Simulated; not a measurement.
Geometry optimisation: input, command and trajectory.

```yaml
crystal:
  lattice:
    - [0.0, 3.0732980888, 3.0732980888]
    - [3.0732980888, 0.0, 3.0732980888]
    - [3.0732980888, 3.0732980888, 0.0]
  atoms:
    - { symbol: Li, position: [0.0, 0.0, 0.0] }
    - { symbol: V, position: [0.5, 0.5, 0.5] }
    - { symbol: V, position: [0.25, 0.25, 0.25] }
    - { symbol: V, position: [0.75, 0.75, 0.75] }
basis:
  ecutwfc: 420
kpoints:
  mp_grid: { grid: [6, 6, 6] }
hamiltonian:
  xc: pbe
scf:
  occupations: { method: gaussian, width: 0.1 }
  lower_state_search: "off"
output:
  forces: true
  stress: true
  eigenvalues: true
relax:
  adjacent_minimum: "off"
  f_tol: 0.04
  max_steps: 70
  cell: { stress_tol: 0.4 }
```

```bash
dft run input.yaml --threads 1 --pin off --max-ram 2560MiB --backend cpu --events-out ev --progress --plain --runs-dir out
```

Theory: DFT PBE, scalar-relativistic, plane waves, PAW.

Of 5 frames 5 are shown, positions in Å and forces in eV/Å; the SCF threshold varies from step to step. Steps run on the plane waves of an earlier cell, with a Pulay correction in the pressure. The basis is chosen afresh for the last frame, the zero of the energies, and at times for earlier ones too; energy and pressure step there, also at an unchanged geometry.

```xyz
4
Lattice="0.0000 3.0733 3.0733 3.0733 0.0000 3.0733 3.0733 3.0733 0.0000" Properties=species:S:1:pos:R:3:forces:R:3 pbc="T T T" step=1 free_energy_over_end_meV_per_atom=43.52 pressure_GPa=-9.96
Li    0.0000    0.0000    0.0000    0.0000    0.0000    0.0000
V     3.0733    3.0733    3.0733    0.0000    0.0000    0.0000
V     1.5366    1.5366    1.5366    0.0000    0.0000    0.0000
V     4.6099    4.6099    4.6099    0.0000    0.0000    0.0000
4
Lattice="0.0000 2.9487 2.9487 2.9487 0.0000 2.9487 2.9487 2.9487 0.0000" Properties=species:S:1:pos:R:3:forces:R:3 pbc="T T T" step=2 free_energy_over_end_meV_per_atom=4.42 pressure_GPa=4.14
Li    0.0000    0.0000    0.0000    0.0000    0.0000    0.0000
V     2.9487    2.9487    2.9487    0.0000    0.0000    0.0000
V     1.4743    1.4743    1.4743    0.0000    0.0000    0.0000
V     4.4230    4.4230    4.4230    0.0000    0.0000    0.0000
4
Lattice="0.0000 2.9832 2.9832 2.9832 0.0000 2.9832 2.9832 2.9832 0.0000" Properties=species:S:1:pos:R:3:forces:R:3 pbc="T T T" step=3 free_energy_over_end_meV_per_atom=-0.33 pressure_GPa=-0.56
Li    0.0000    0.0000    0.0000    0.0000    0.0000    0.0000
V     2.9832    2.9832    2.9832    0.0000    0.0000    0.0000
V     1.4916    1.4916    1.4916    0.0000    0.0000    0.0000
V     4.4747    4.4747    4.4747    0.0000    0.0000    0.0000
4
Lattice="0.0000 2.9790 2.9790 2.9790 0.0000 2.9790 2.9790 2.9790 0.0000" Properties=species:S:1:pos:R:3:forces:R:3 pbc="T T T" step=4 free_energy_over_end_meV_per_atom=-0.45 pressure_GPa=-0.02
Li    0.0000    0.0000    0.0000    0.0000    0.0000    0.0000
V     2.9790    2.9790    2.9790    0.0000    0.0000    0.0000
V     1.4895    1.4895    1.4895    0.0000    0.0000    0.0000
V     4.4685    4.4685    4.4685    0.0000    0.0000    0.0000
4
Lattice="0.0000 2.9790 2.9790 2.9790 0.0000 2.9790 2.9790 2.9790 0.0000" Properties=species:S:1:pos:R:3:forces:R:3 pbc="T T T" step=5 free_energy_over_end_meV_per_atom=0.00 pressure_GPa=0.00
Li    0.0000    0.0000    0.0000    0.0000    0.0000    0.0000
V     2.9790    2.9790    2.9790    0.0000    0.0000    0.0000
V     1.4895    1.4895    1.4895    0.0000    0.0000    0.0000
V     4.4685    4.4685    4.4685    0.0000    0.0000    0.0000
```

The start puts this composition into another compound's structure type, which needn't suit it. At the end the space group is Fm-3m (tolerance 0.05 Å).

It took 7.2 s on 1 thread of Arm Neoverse V2, on a shared host, peak memory 0.33 GiB.

The k mesh is coarse.